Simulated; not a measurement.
A free-standing Janus 1T monolayer of PtSSe at its r2SCAN geometry, run in a plane-wave code at 2 levels of theory. (Calculated; spin-unpolarised; the phase may be known or hypothetical.)

The r2SCAN input:
```yaml
crystal:
  lattice:
    - [3.61956372, 0.0, 0.0]
    - [-1.80978186, 3.1346341321, 0.0]
    - [0.0, 0.0, 29.8735123864]
  atoms:
    - { symbol: Pt, position: [0.0, 0.0, 0.3026626539] }
    - { symbol: S, position: [0.3333333333, 0.6666666667, 0.343450373] }
    - { symbol: Se, position: [0.6666666667, 0.3333333333, 0.2576976684] }
  periodic: [true, true, false]
kpoints:
  mp_grid: { grid: [12, 12, 1] }
  band_path:
    path:
      - [0.0, 0.0, 0.0]
      - [0.5, 0.0, 0.0]
      - [0.3333333333, 0.3333333333, 0.0]
      - [0.135417, 0.135417, 0.0]
      - [0.0, 0.234375, 0.0]
      - [0.2, 0.0, 0.0]
    npoints: 1
hamiltonian:
  xc: r2scan
scf:
  occupations: { method: fixed }
  n_extra_bands: 4
output:
  forces: true
  stress: true
  eigenvalues: true
  write_density: true
  write_potential: true
  elf: true
  volumetric_format: npy
```

Main results, then, where recorded, the levels near the gap in eV from the Fermi energy (columns number the bands from 0), one row a point of the path (Γ, M, K, K–Γ (0.59), Γ–M (0.47), Γ–M (0.40)):
```
Crystal: 3 atoms, lattice volume = 338.945 Å³
Symmetry: 6 space group operations
Space group: P3m1 (ITA 156)
```
```
Basis set: ecut = 500 eV, 8725 PW (Γ)
Bands: 24, of which v1, the nominal top of the filled ones, is band 20 counted from 1 (19 counted from 0)
k-points: 19 of 144 (time reversal used)
Free energy (F): -18921.985658 eV
Fermi energy:    -6.285402 eV
--- Forces (eV/Å), atoms counted from 1 ---
  atom   1  Pt      0.00000      0.00000    -0.00020
  atom   2  S       0.00000      0.00000      0.00032
  atom   3  Se      0.00000      0.00000    -0.00011
--- 2D stress c σ (N/m, compression-positive) ---
       -0.000349       0.000000       0.000000
        0.000000      -0.000349       0.000000
        0.000000       0.000000       0.000000
  P = ½ c Tr σ = -0.0003 N/m
```
```tsv
band_15	band_16	band_17	band_18	band_19	band_20	band_21	band_22
-3.045	-1.233	-0.579	-0.104	-0.104	3.335	3.335	5.525
-2.442	-2.381	-1.964	-1.915	-1.409	2.850	3.068	5.504
-3.456	-2.794	-2.254	-1.057	-0.793	1.918	2.408	6.892
-3.628	-2.217	-0.527	-0.391	0.010	2.061	2.400	6.597
-3.311	-2.199	-0.531	-0.311	-0.140	1.781	2.898	6.490
-3.289	-2.086	-0.426	-0.193	-0.053	1.859	2.933	6.351
```

With r2SCAN the valence top lies at K–Γ (0.59 of the way from K) and the conduction bottom at Γ–M (0.47 of the way from Γ), 1.77 eV higher; the smallest vertical gap, at Γ–M (0.40 of the way from Γ), is 1.91 eV.

Hartree-Fock. Against the first input these blocks differ (the band path and keys that only write files left aside):
```yaml
kpoints:
  mp_grid: { grid: [6, 6, 1] }
hamiltonian:
  xc: hf
```

```
Basis set: ecut = 420 eV, 6567 PW (Γ)
Bands: 24, of which v1, the nominal top of the filled ones, is band 20 counted from 1 (19 counted from 0)
k-points: 7 of 36 (time reversal used)
Exchange kernel: α = 1.0000, full range, Wigner–Seitz truncation, v(0) = 17949.2734 eV·Å³, q-mesh 6×6×1
hybrid outer 1: dexx = +1.636e0 eV, tail = 3.01e-2 eV
hybrid outer 2: dexx = +1.110e-3 eV, tail = 2.07e-4 eV, Δε = 2.23e-2 eV, ΔF = 1.60e-1 eV/Å
hybrid outer 3: dexx = +6.702e-5 eV, tail = 7.05e-6 eV, Δε = 1.29e-2 eV, ΔF = 1.74e-2 eV/Å
hybrid outer 4: dexx = +1.947e-7 eV, tail = 9.31e-8 eV, Δε = 4.57e-4 eV, ΔF = 1.51e-3 eV/Å
hybrid outer 5: dexx = +1.047e-8 eV, tail = 1.17e-9 eV, Δε = 1.72e-4 eV, ΔF = 2.42e-4 eV/Å
Free energy (F): -18709.537071 eV
Fermi energy:    -8.742585 eV
--- Forces (eV/Å), atoms counted from 1 ---
  atom   1  Pt      0.00000      0.00000    -0.16211
  atom   2  S       0.00000      0.00000      0.11853
  atom   3  Se      0.00000      0.00000      0.04353
--- 2D stress c σ (N/m, compression-positive) ---
       -0.105262       0.000000       0.000000
        0.000000      -0.105262       0.000000
        0.000000       0.000000       0.000000
  P = ½ c Tr σ = -0.1053 N/m
```
```tsv
band_15	band_16	band_17	band_18	band_19	band_20	band_21	band_22
-6.149	-3.310	-0.985	0.000	0.000	8.624	9.442	9.507
-5.544	-5.328	-3.706	-2.659	-2.218	9.220	9.439	11.700
-5.594	-5.376	-3.158	-2.842	-2.723	7.928	8.683	13.237
-6.129	-4.391	-1.686	-0.996	-0.419	7.997	8.483	9.484
-6.426	-4.302	-1.763	-0.799	-0.513	7.572	9.227	9.476
-6.337	-4.094	-1.421	-0.562	-0.452	7.666	9.246	9.248
```

Hartree-Fock gives an indirect gap of 7.57 eV, from Γ to Γ–M (0.47 of the way from Γ); the least direct gap is 8.08 eV at Γ–M (0.47 of the way from Γ). The mean stress, -0.1 N/m, is small, and the program warns that its thresholds are loose for a hybrid's stress.

The hybrids run on coarser meshes, which limits their stresses and small splittings of levels.

Totals of different functionals can't be compared.

No spin-orbit coupling is included; it can move band edges with weight on the heavy atoms by tenths of an eV.

The meshes of the hybrids are coarse, so their gaps aren't converged to the digits shown.

For some runs the program warns that the potential is rough where the density is thin, which bears on empty states near the vacuum.

Run times: 5 timed runs behind this (inputs of 3 atoms) took 7 to 57 s of wall time each (median 18 s), on 2 threads of AMD EPYC 7R13 (Zen 3), plus one NVIDIA H100 GPU for 3 of the runs. Among them: r2SCAN relaxation, 7 s on one NVIDIA H100 GPU, with 2 threads; r2SCAN single point, 18 s on 2 threads. The times give a sense of scale, and aren't a controlled comparison. The hosts were shared, and the program was a development build.
